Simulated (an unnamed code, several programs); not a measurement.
CdSiSb₂, ordered on the zincblende lattice (R3m) with 8 atoms a cell, relaxed with r2SCAN in the unnamed code (plane waves, PAW): the symmetry is R3m (No. 160, trigonal); conventional cell a = 4.466 Å, c = 43.209 Å, 31.10 Å³ an atom. Cd is surrounded by 4 Sb at 2.77–2.91 Å; Cd is surrounded by 4 Sb at 2.77–2.78 Å; Si is surrounded by 4 Sb at 2.54–2.66 Å; Si is surrounded by 4 Sb at 2.59–2.72 Å; Sb is surrounded by 4 Cd at 2.77 Å; Sb is surrounded by 1 Si at 2.54 Å and 3 Cd at 2.78 Å; Sb is surrounded by 4 Si at 2.59–2.66 Å; Sb is surrounded by 3 Si at 2.72 Å and 1 Cd at 2.91 Å. The cell was then scaled with its shape and fractional coordinates held, which makes it stiffer than a relaxed compression. Computed, not measured; no magnetism was allowed, and whether the structure is a known phase isn't checked.

| V (Å³/atom) | E (meV/atom) |
| --- | --- |
| 29.236 | 18.22 |
| 31.102 | 0.00 |
| 32.035 | 3.82 |
| 32.968 | 14.37 |

**Question.** Pass a cubic E = c₀ + c₁u + c₂u² + c₃u³, with u = V − 31.335 Å³, through these points.

**Answer.** c₀ = 0.25, c₁ = +2.115, c₂ = 4.477, c₃ = -0.2909 (meV and Å³).

**Question.** Where is the minimum, and what bulk modulus follows?

**Answer.** dE/du = 0 at u = -0.231, so V₀ = 31.10 Å³. B = V₀ d²E/dV² = 31.10 × (2c₂ + 6c₃u) = 31.10 × 9.356 = 291 meV/Å³, and 1 meV/Å³ is 0.16022 GPa: 47 GPa. A third-order Birch-Murnaghan fit to all five points gives 31.10 Å³ and 46 GPa.

**Question.** Predict the energy and the pressure at the withheld volume, 30.169 Å³.

**Answer.** With u = -1.166: E ≈ 4.33 meV and P = −dE/dV ≈ +1.52 GPa. The run gives 4.27 meV and, from its stress, +1.52 GPa.

Timing: 5 of the runs behind this (r2SCAN single point; inputs of 8 atoms) took 59 to 70 s of wall time each (median 61 s), on 2 threads of Arm Neoverse V1. Launch command: `dft run input.yaml --threads 2 --pin off --max-ram 3686MiB --backend cpu --events-out ev --progress --plain --runs-dir out`. The hosts were shared, and the unnamed code was a development build.
